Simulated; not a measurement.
Theory: DFT PBE, scalar-relativistic, plane waves, PAW. All cells share a 420 eV cutoff and Γ-centred k meshes spaced at most about 0.3 Å⁻¹ (2π included). No spin polarisation.

These are static total energies at zero pressure.

Two forms of Cd3HgS4 were relaxed alike.

A.

```yaml
crystal:
  lattice:
    - [5.94219, 0.00000, 0.00000]
    - [0.00000, 5.94219, 0.00000]
    - [0.00000, 0.00000, 5.94219]
  atoms:
    - { symbol: Cd, position: [0.00000, 0.00000, 0.50000] }
    - { symbol: Cd, position: [0.00000, 0.50000, 0.00000] }
    - { symbol: Cd, position: [0.50000, 0.00000, 0.00000] }
    - { symbol: Hg, position: [0.50000, 0.50000, 0.50000] }
    - { symbol: S, position: [0.75189, 0.75189, 0.75189] }
    - { symbol: S, position: [0.75189, 0.24810, 0.24810] }
    - { symbol: S, position: [0.24810, 0.75189, 0.24810] }
    - { symbol: S, position: [0.24810, 0.24810, 0.75189] }
```

B.

```yaml
crystal:
  lattice:
    - [-2.97100, 2.97100, 5.94265]
    - [2.97100, -2.97100, 5.94265]
    - [2.97100, 2.97100, -5.94265]
  atoms:
    - { symbol: Cd, position: [0.50000, 0.50000, 0.00000] }
    - { symbol: Cd, position: [0.25000, 0.75000, 0.50000] }
    - { symbol: Cd, position: [0.75000, 0.25000, 0.50000] }
    - { symbol: Hg, position: [0.00000, 0.00000, 0.00000] }
    - { symbol: S, position: [0.62200, 0.62200, 0.49589] }
    - { symbol: S, position: [0.12611, 0.12611, 0.50411] }
    - { symbol: S, position: [0.87389, 0.37800, 0.00000] }
    - { symbol: S, position: [0.37800, 0.87389, 0.00000] }
```

Question: Which placement of the atoms is lower in energy, and by how much?

Answer: They are level within the accuracy (under 1 meV/atom apart). The two share one framework of sites and differ in which element sits where. A has Cd and Hg ordered on zinc blende sites, space group P-43m (No. 215), 26.2 Å³/atom and a gap of 0.62 eV on its mesh; B has Cd and Hg ordered on zinc blende sites, space group I-42m (No. 121), 26.2 Å³/atom and a gap of 0.63 eV. Counting S atoms around Cd and Hg (those within 1.25 times the shortest such distance or 1.15 times the sum of covalent radii), A and B both have Cd 4, Hg 4. Both come from invented guesses. Shaken at random and relaxed again, A came back.

Spin–orbit coupling, which can matter for Hg, is left out. Kohn–Sham gaps at this level usually fall short of measured ones. The missing spin–orbit coupling can work the other way here. Cells without such a test can be saddle points.
